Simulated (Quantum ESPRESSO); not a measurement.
RuN: single point with PBE

RuN:

```xyz
2
Lattice="0.0000 2.4474 2.4474 2.4474 0.0000 2.4474 2.4474 2.4474 0.0000" Properties=species:S:1:pos:R:3 pbc="T T T"
Ru    0.0000    0.0000    0.0000
N     1.2237    1.2237    1.2237
```

The cell comes from a database or a generator and needn't be the stable form of this composition.

```yaml
Program: Quantum ESPRESSO 7.5
Task: single point
Functional: PBE
Potentials_or_basis: SG15 PBE 1.2
Cutoff: 1197 eV
Density_cutoff: 4789 eV
k_mesh: 5 × 5 × 5
Occupations: fermi-dirac, width 0.05 eV
Spin: no spin polarisation
```

```yaml
Pressure: -34.4 GPa
Band_gap_on_the_k_mesh: none (metal or under the smearing width)
```

Levels at points of the mesh, in eV from the Fermi level:
| k point | band 7 | band 8 | band 9 | band 10 | band 11 | band 12 | band 13 | band 14 |
| --- | --- | --- | --- | --- | --- | --- | --- | --- |
| (0.00, 0.00, 0.00) | -5.35 | -5.35 | -1.16 | -1.16 | 1.20 | 3.41 | 3.41 | 3.41 |

Run time: 3.5 s on 2 MPI ranks on Arm Neoverse V2, with other jobs on the host, peak memory 0.14 GiB a rank.

Caveat: the k mesh is coarse (spacing up to 0.44 Å⁻¹), so the values aren't converged; the pressure on the cell as given is tens of GPa.
